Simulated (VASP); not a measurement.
# Si (Fd-3m) in VASP: further runs

Aim: see how the results for Si move with the level of theory and the settings. Levels: PBEsol, r2SCAN, PBE. Tasks: single point.

All numbers are computed with VASP 6.6.1; they aren't measurements. Logs are shortened: lines on timing, memory, paths and dates and some standing lists are left out, and cuts for length are marked.

## (1) Starting point

The structure is cubic, space group Fd-3m (No. 227). Conventional cell: a = 5.431 Å, b = 5.431 Å, c = 5.431 Å, α = 90.00°, β = 90.00°, γ = 90.00°. Si (site symmetry -43m) has 4 Si at 2.35 Å as nearest neighbours.

## (2) Single point, PBEsol

Contents of INCAR:

```
SYSTEM = Si
ALGO = Normal
EDIFF = 1E-6
ENCUT = 520
GGA = PS
ISIF = 2
ISMEAR = -1
LASPH = .True.
LCHARG = .False.
LREAL = .False.
LWAVE = .False.
NBANDS = 11
NELM = 80
PREC = Accurate
SIGMA = 0.02
```

Contents of KPOINTS:

```
k-points
0
Gamma
  20 20 20
  0 0 0
```

Contents of POSCAR:

```
Si
1.0
    0.0000000000      2.7155000000      2.7155000000
    2.7155000000      0.0000000000      2.7155000000
    2.7155000000      2.7155000000      0.0000000000
Si
2
Direct
    0.0000000000      0.0000000000      0.0000000000
    0.2500000000      0.2500000000      0.2500000000
```

Potentials or basis: VASP PAW PBE potentials, release 64 (Si).

The run is started by

```sh
cat potpaw_PBE.64/Si/POTCAR > POTCAR
mpirun -np 1 vasp_std > vasp.out
```

OUTCAR:

```text
SYSTEM = Si
   EDIFF = 1E-6
   ENCUT = 520
   GGA = PS
   ISIF = 2
   ISMEAR = -1
   LASPH = .True.
   LREAL = .False.
   NELM = 80
   PREC = Accurate

 ion  position               nearest neighbor table
   1  0.000  0.000  0.000-   2 2.35   2 2.35   2 2.35   2 2.35
   2  0.250  0.250  0.250-   1 2.35   1 2.35   1 2.35   1 2.35

  LATTYP: Found a face centered cubic cell.
 ALAT       =     5.4310000000

  Lattice vectors:

 A1 = (   0.0000000000,   2.7155000000,   2.7155000000)
 A2 = (   2.7155000000,   0.0000000000,   2.7155000000)
 A3 = (   2.7155000000,   2.7155000000,   0.0000000000)

Analysis of symmetry for initial positions (statically):
=====================================================================
 Subroutine PRICEL returns:
 Original cell was already a primitive cell.

 Routine SETGRP: Setting up the symmetry group for a
 face centered cubic supercell.

 Subroutine GETGRP returns: Found 48 space group operations
 (whereof 24 operations were pure point group operations)
 out of a pool of 48 trial point group operations.

The static configuration has the point symmetry T_d .
 The point group associated with its full space group is O_h .

Analysis of symmetry for dynamics (positions and initial velocities):
=====================================================================
 Subroutine PRICEL returns:
 Original cell was already a primitive cell.

 Routine SETGRP: Setting up the symmetry group for a
 face centered cubic supercell.

 Subroutine GETGRP returns: Found 48 space group operations
 (whereof 24 operations were pure point group operations)
 out of a pool of 48 trial point group operations.

The dynamic configuration has the point symmetry T_d .
 The point group associated with its full space group is O_h .

 Subroutine INISYM returns: Found 48 space group operations
 (whereof 24 operations are pure point group operations),
 and found     1 'primitive' translations

----------------------------------------------------------------------------------------

                                     Primitive cell

  volume of cell :      40.0479

  direct lattice vectors                    reciprocal lattice vectors
     0.000000000  2.715500000  2.715500000    -0.184128153  0.184128153  0.184128153
     2.715500000  0.000000000  2.715500000     0.184128153 -0.184128153  0.184128153
     2.715500000  2.715500000  0.000000000     0.184128153  0.184128153 -0.184128153

  length of vectors
     3.840296929  3.840296929  3.840296929     0.318919316  0.318919316  0.318919316

  position of ions in fractional coordinates (direct lattice)
     0.000000000  0.000000000  0.000000000
     0.250000000  0.250000000  0.250000000

  ion indices of the primitive-cell ions
   primitive index   ion index
                 1           1
                 2           2

----------------------------------------------------------------------------------------

 KPOINTS: k-points

Automatic generation of k-mesh.
 Grid dimensions read from file:
 generate k-points for:   20   20   20

 Generating k-lattice:

  Cartesian coordinates                     Fractional coordinates (reciprocal lattice)
    -0.009206408  0.009206408  0.009206408     0.050000000  0.000000000  0.000000000
     0.009206408 -0.009206408  0.009206408     0.000000000  0.050000000  0.000000000
     0.009206408  0.009206408 -0.009206408     0.000000000  0.000000000  0.050000000

  Length of vectors
     0.015945966  0.015945966  0.015945966

  Shift w.r.t. Gamma in fractional coordinates (k-lattice)
     0.000000000  0.000000000  0.000000000

 Subroutine IBZKPT returns following result:
 ===========================================

 Found    256 irreducible k-points:

 Following reciprocal coordinates:
            Coordinates               Weight
  0.000000  0.000000  0.000000      1.000000
  0.050000  0.000000  0.000000      8.000000
  0.100000  0.000000  0.000000      8.000000
  0.150000  0.000000  0.000000      8.000000
  0.200000  0.000000  0.000000      8.000000
  0.250000  0.000000  0.000000      8.000000
[... 16 lines left out ...]
 -0.400000  0.050000  0.000000     24.000000
 -0.350000  0.050000  0.000000     24.000000
 [... further k-points ...]
   k-points           NKPTS =    256   k-points in BZ     NKDIM =    256   number of bands    NBANDS=     11
   number of dos      NEDOS =    301   number of ions     NIONS =      2
   total plane-waves  NPLWV =  27000
   dimension x,y,z NGX =    30 NGY =   30 NGZ =   30
   dimension x,y,z NGXF=    60 NGYF=   60 NGZF=   60
   ions per type =               2
   NGX,Y,Z   is equivalent  to a cutoff of  12.99, 12.99, 12.99 a.u.
   NGXF,Y,Z  is equivalent  to a cutoff of  25.97, 25.97, 25.97 a.u.
 SYSTEM =  Si
   PREC   = accura    normal or accurate (medium, high low for compatibility)
   ISTART =      0    job   : 0-new  1-cont  2-samecut
   ICHARG =      2    charge: 1-file 2-atom 10-const
   ISPIN  =      1    spin polarized calculation?
   LNONCOLLINEAR =      F non collinear calculations
   LSORBIT =      F    spin-orbit coupling
   LASPH  =      T    aspherical Exc in radial PAW
   ENCUT  =  520.0 eV  38.22 Ry    6.18 a.u.   7.14  7.14  7.14*2*pi/ulx,y,z
   NELM   =     80;   NELMIN=  2; NELMDL= -5     # of ELM steps
   EDIFF  = 0.1E-05   stopping-criterion for ELM
   LREAL  =      F    real-space projection
   EDIFFG = 0.1E-04   stopping-criterion for IOM
   NSW    =      0    number of steps for IOM
   IBRION =     -1    ionic relax: 0-MD 1-quasi-New 2-CG
   NFREE  =      0    steps in history (QN), initial steepest desc. (CG)
   ISIF   =      2    stress and relaxation
   ISYM   =      2    0-nonsym 1-usesym 2-fastsym
   POTIM  = 0.5000    time-step for ionic-motion
   TEBEG  =    0.0;   TEEND  =   0.0 temperature during run
   PSTRESS=    0.0 pullay stress
   NELECT =       8.0000    total number of electrons
   NUPDOWN=      -1.0000    fix difference up-down
   EMIN   =  10.00;   EMAX   =-10.00  energy-range for DOS
   EFERMI =   0.00;   METHOD = LEGACY
   ISMEAR =    -1;   SIGMA  =   0.02  broadening in eV -4-tet -1-fermi 0-gaus
   EFERMI_NEDOS =   21; number of points for ismear=-14 and -15
   IALGO  =     38    algorithm
   IMIX   =      4    mixing-type and parameters
     AMIX     =   0.40;   BMIX     =  1.00
     AMIX_MAG =   1.60;   BMIX_MAG =  1.00
  volume/ion in A,a.u.               =      20.02       135.13
  Fermi-wavevector in a.u.,A,eV,Ry     =   0.956999  1.808467 12.460868  0.915848
  Thomas-Fermi vector in A             =   2.085978
   LORBIT       =      0    0 simple, 1 ext, 2 COOP (PROOUT), +10 PAW based schemes
   GGA     = PS    functional components
   LHFCALC =     F    Hartree Fock is set to
   AEXX    =    0.0000 exact exchange contribution
   IVDW    =     0    specifies the selected vdW correction
   LEPSILON=     F    determine dielectric tensor
   LRPA    =     F    only Hartree local field effects (RPA)
 non-spin polarized calculation
  energy-cutoff  :      520.00
  volume of cell :       40.05
 maximum number of plane-waves:      1091
 NGX is ok and might be reduce to    30
   NGX = 15   NGY = 15   NGZ = 15

 number of electron       8.0000000 magnetization

 Free energy of the ion-electron system (eV)
  ---------------------------------------------------
  ext. energy  EPLUGINS =         0.00000000
  ---------------------------------------------------
  free energy    TOTEN  =       -11.49335115 eV

  energy without entropy =      -11.49335114  energy(sigma->0) =      -11.49335115

 E-fermi :   6.0151     XC(G=0):  -9.5532

 val. band max:        5.7879143864   @ k =   0.0000   0.0000   0.0000
 cond. band min:       6.2550111511   @ k =   0.4000   0.4000   0.0000
 fundamental gap:      0.4670967647
 Fermi energy:         6.0150507792

 k-point     1 :       0.0000    0.0000    0.0000
  band No.  band energies     occupation
      1      -6.2012      2.00000
      2       5.7879      1.99998
      3       5.7879      1.99998
      4       5.7879      1.99998
      5       8.3054      0.00000
      6       8.3054      0.00000
      7       8.3054      0.00000
      8       9.1102      0.00000
      9      13.4765      0.00000
     10      13.4765      0.00000
     11      13.4978      0.00000

 k-point     2 :       0.0500    0.0000    0.0000
  band No.  band energies     occupation
      1      -6.1683      2.00000
      2       5.4256      2.00000
      3       5.7317      2.00000
      4       5.7317      2.00000
      5       8.3636      0.00000
      6       8.3874      0.00000
      7       8.3874      0.00000
      8       9.3529      0.00000
      9      13.3599      0.00000
     10      13.3599      0.00000
     11      13.6462      0.00000

 k-point     3 :       0.1000    0.0000    0.0000
  band No.  band energies     occupation
      1      -6.0698      2.00000
      2       4.6313      2.00000
      3       5.5868      2.00000
      4       5.5868      2.00000
      5       8.3086      0.00000
      6       8.6004      0.00000
      7       8.6004      0.00000
      8      10.0353      0.00000
      9      13.1023      0.00000
     10      13.1023      0.00000
     11      14.0501      0.00000

 k-point     4 :       0.1500    0.0000    0.0000
  band No.  band energies     occupation
      1      -5.9069      2.00000
      2       3.7052      2.00000
      3       5.3986      2.00000
      4       5.3986      2.00000
      5       8.1427      0.00000
      6       8.8695      0.00000
      7       8.8695      0.00000
      8      10.8950      0.00000
      9      12.8639      0.00000
     10      12.8639      0.00000
     11      14.5425      0.00000

 k-point     5 :       0.2000    0.0000    0.0000
  band No.  band energies     occupation
      1      -5.6817      2.00000
      2       2.7585      2.00000
      3       5.2034      2.00000
      4       5.2034      2.00000
      5       7.9436      0.00000
      6       9.1082      0.00000
      7       9.1082      0.00000
      8      11.7831      0.00000
      9      12.7739      0.00000
     10      12.7739      0.00000
     11      14.7238      0.00000
[... 211 lines left out ...]
 k-point    21 :       0.5000    0.0500    0.0000
  band No.  band energies     occupation
      1      -3.8389      2.00000
      2      -1.1872      2.00000
      3       4.3380      2.00000
      4       4.5160      2.00000
      5       7.4914      0.00000
      6       9.0031      0.00000
      7       9.1936      0.00000
      8      13.4353      0.00000
      9      15.3920      0.00000
     10      16.2778      0.00000
     11      17.0600      0.00000

 k-point    22 :      -0.4500    0.0500    0.0000
  band No.  band energies     occupation
      1      -3.8861      2.00000
      2      -1.1194      2.00000
      3       4.2981      2.00000
      4       4.5710      2.00000
      5       7.4969      0.00000
      6       9.0565      0.00000
      7       9.1512      0.00000
      8      13.4514      0.00000
      9      15.4182      0.00000
     10      15.7152      0.00000
     11      16.9612      0.00000

 k-point    23 :      -0.4000    0.0500    0.0000
  band No.  band energies     occupation
      1      -4.1626      2.00000
      2      -0.6993      2.00000
      3       4.2976      2.00000
      4       4.6615      2.00000
      5       7.5429      0.00000
      6       9.1479      0.00000
      7       9.1504      0.00000
      8      13.4733      0.00000
      9      14.5013      0.00000
     10      15.0997      0.00000
     11      16.5803      0.00000

 k-point    24 :      -0.3500    0.0500    0.0000
  band No.  band energies     occupation
      1      -4.5339      2.00000
      2      -0.0630      2.00000
      3       4.3381      2.00000
      4       4.7848      2.00000
      5       7.6285      0.00000
      6       9.1699      0.00000
      7       9.2688      0.00000
      8      13.3759      0.00000
      9      13.6869      0.00000
     10      14.5515      0.00000
     11      15.6927      0.00000

 [... further k-points ...]

------------------------ aborting loop because EDIFF is reached ----------------------------------------

  FORCE on cell =-STRESS in cart. coord.  units (eV):
  Direction    XX          YY          ZZ          XY          YZ          ZX
  --------------------------------------------------------------------------------------
  -------------------------------------------------------------------------------------
  Total        0.0619702      0.0619702      0.0619702     -0.0000000      0.0000000      0.0000000
  in kB        2.4792139      2.4792139      2.4792139     -0.0000000      0.0000000      0.0000000
  external PRESSURE =       2.4792139 kB  Pullay stress =       0.0000000 kB

 VOLUME and BASIS-vectors are now :
 -----------------------------------------------------------------------------
  energy-cutoff  :      520.00
  volume of cell :       40.05
      direct lattice vectors                 reciprocal lattice vectors
     0.000000000  2.715500000  2.715500000    -0.184128153  0.184128153  0.184128153
     2.715500000  0.000000000  2.715500000     0.184128153 -0.184128153  0.184128153
     2.715500000  2.715500000  0.000000000     0.184128153  0.184128153 -0.184128153

 POSITION                                       TOTAL-FORCE (eV/Angst)
 -----------------------------------------------------------------------------------
      0.00000      0.00000      0.00000        -0.000000      0.000000      0.000000
      1.35775      1.35775      1.35775         0.000000      0.000000      0.000000
 -----------------------------------------------------------------------------------
    total drift:                               -0.000000     -0.000000     -0.000000

  FREE ENERGIE OF THE ION-ELECTRON SYSTEM (eV)
  ---------------------------------------------------
  free  energy   TOTEN  =       -11.4933511502 eV

  energy  without entropy=      -11.4933511413  energy(sigma->0) =      -11.49335115
```

It took 56 s on 1 thread of Intel Xeon Platinum 8488C (Sapphire Rapids), shared host; peak memory 0.22 GiB.

What came out:

```yaml
Free_energy: -11.4934 eV
Pressure: 0.2 GPa
Band_gap_on_the_k_mesh: 0.47 eV, indirect (least direct gap 2.52 eV)
```

Caveat: the PAW data sets were made with another functional, which shifts forces and pressure a little. A k mesh can miss the band edges.

(Continued in part 2 of 2.)
